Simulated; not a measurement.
The elements of this relaxed trial crystal are hidden behind letters.

```
lattice vectors (Å)
  -2.2263    2.2263    4.4573
   2.2263   -2.2263    4.4573
   2.2263    2.2263   -4.4573
fractional positions
X 0.7500 0.2500 0.5000
X 0.5000 0.5000 0.0000
X 0.2500 0.7500 0.5000
Z 0.0000 0.0000 0.0000
Q 0.5000 0.0000 0.5000
Q 0.7520 0.7520 0.0000
Q 0.2480 0.2480 0.0000
Q 0.0000 0.5000 0.5000
```

These are results of DFT PBE, scalar-relativistic, plane waves, PAW, not measurements. Cutoff 420 eV, Γ-centred 10×10×10 mesh (8-atom cell), Gaussian smearing of 0.10 eV, no spin polarisation.

```
Space group                                 : I4/mmm (No. 139)
Conventional cell                           : a = 4.453 Å, c = 8.915 Å
Volume per atom                             : 11.05 Å³
Density                                     : 9.59 g/cm³
Energy over the elements                    : −0.35 eV/atom
Gap on the 10×10×10 mesh of the 8-atom cell : 0 eV (a metal)
```

Energies are uncorrected and count from the elements' standard states at the same level.

Question: X is a d-block element of period 5, Z is a d-block element of period 6 and Q is a p-block element of period 2. Which elements are they?

Answer: X = Nb, Z = W, Q = C, so the formula is Nb3WC4. Density times volume gives a mean mass of 9.59 × 11.05/1.6605 = 63.8 u per atom, and this set has 63.8 u. Nb on a site of symmetry -4m2 is surrounded by 6 C at 2.23 Å, 8 Nb at 3.15 Å and 4 W at 3.15 Å; W has 6 C at 2.21–2.23 Å and 12 Nb at 3.15 Å; C on a site of symmetry mmm has 2 W at 2.23 Å and 4 Nb at 2.23 Å; 2 more sites not described. Other sets within the hints have nearly the same mass, so mass alone doesn't settle it; this one was computed.

Spin–orbit coupling, which can matter for W, is left out. Symmetry constrained the relaxation, so the result can be a saddle point. Another cell of the same search, in P6_3/mmc, lies 22 meV/atom lower, so this cell isn't the stable form at this level.

Wall time of the runs, where recorded: PBE single point (8 atoms), 27 s; PBE cell relaxation (3 runs, 8 to 16 atoms), 25 s to 2.2 min each. They ran on one thread of Arm Neoverse V2. Launch command: `dft run input.yaml --threads 1 --pin off --max-ram 2560MiB --backend cpu --events-out ev --progress --plain --runs-dir out`. This isn't a like-for-like benchmark. The hosts were shared, and the program was a development build.
